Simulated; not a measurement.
Theory: DFT PBE, scalar-relativistic, plane waves, PAW. Settings: cutoff 420 eV, Γ-centred meshes spaced at most about 0.3 Å⁻¹, and about 0.25 Å⁻¹ or finer for metals (2π included), Gaussian smearing. No spin polarisation.

All energies are static (0 K, no zero-point motion).

Question: Order these relaxed structures of ZrSb₃ by energy, lowest first, with the energy over the lowest of them.
A.

```
Zr Sb
1.0
     5.83794    0.00000    0.00000
     0.00000    5.83794    0.00000
     0.00000    0.00000    5.83794
Zr Sb
2 6
Direct
  0.50000 0.50000 0.50000
  0.00000 0.00000 0.00000
  0.50000 0.25000 0.00000
  0.50000 0.75000 0.00000
  0.25000 0.00000 0.50000
  0.75000 0.00000 0.50000
  0.00000 0.50000 0.25000
  0.00000 0.50000 0.75000
```

B.

```
Zr Sb
1.0
     6.49387    0.00000    0.00000
    -3.24693    5.62385    0.00000
     0.00000    0.00000    5.57082
Zr Sb
2 6
Direct
  0.33333 0.66667 0.25000
  0.66667 0.33333 0.75000
  0.82252 0.64503 0.25000
  0.17748 0.82252 0.75000
  0.35497 0.17748 0.25000
  0.17748 0.35497 0.75000
  0.82252 0.17748 0.25000
  0.64503 0.82252 0.75000
```

C.

```
Zr Sb
1.0
     4.66610    0.00000    0.00000
     0.00000    4.66610    0.00000
     0.00000    0.00000    4.66610
Zr Sb
1 3
Cartesian
  0.0000 0.0000 0.0000
  0.0000 2.3331 2.3331
  2.3331 0.0000 2.3331
  2.3331 2.3331 0.0000
```

D.

```
Zr Sb
1.0
     0.00000    3.69755    3.69755
     3.69755    0.00000    3.69755
     3.69755    3.69755    0.00000
Zr Sb
1 3
Direct
  0.00000 0.00000 0.00000
  0.50000 0.50000 0.50000
  0.25000 0.25000 0.25000
  0.75000 0.75000 0.75000
```

Answer: A (0 meV/atom), B (52 meV/atom), C (162 meV/atom), D (199 meV/atom). Forms: A A15 type, Pm-3n; B Ni3Sn (D0_19) type, P6_3/mmc; C Cu3Au (L1_2) type, Pm-3m; D BiF3 (D0_3) type, Fm-3m. Counting Sb atoms around Zr (those within 1.25 times the shortest such distance or 1.15 times the sum of covalent radii; a plus sign parts nearer from farther groups): A has Zr 12; B has Zr 12; C has Zr 12; D has Zr 8+6. A holds Sb–Sb chains (shortest 2.92 Å); B holds Sb–Sb units of three or more atoms (shortest 3.04 Å) (bonds between like non-metal atoms; other contacts aren't counted). All come from invented guesses. The lowest form computed isn't among them: it has the anti-Na3As type, space group P6_3/mmc (No. 194), 26.7 Å³/atom and lies 54 meV/atom below the best shown.

Spin–orbit coupling, which can matter for Sb, is left out. Cells relaxed within their symmetry can be saddle points. Some structure types and database cells were kept out of the candidates from the start, so a known form may be missing.
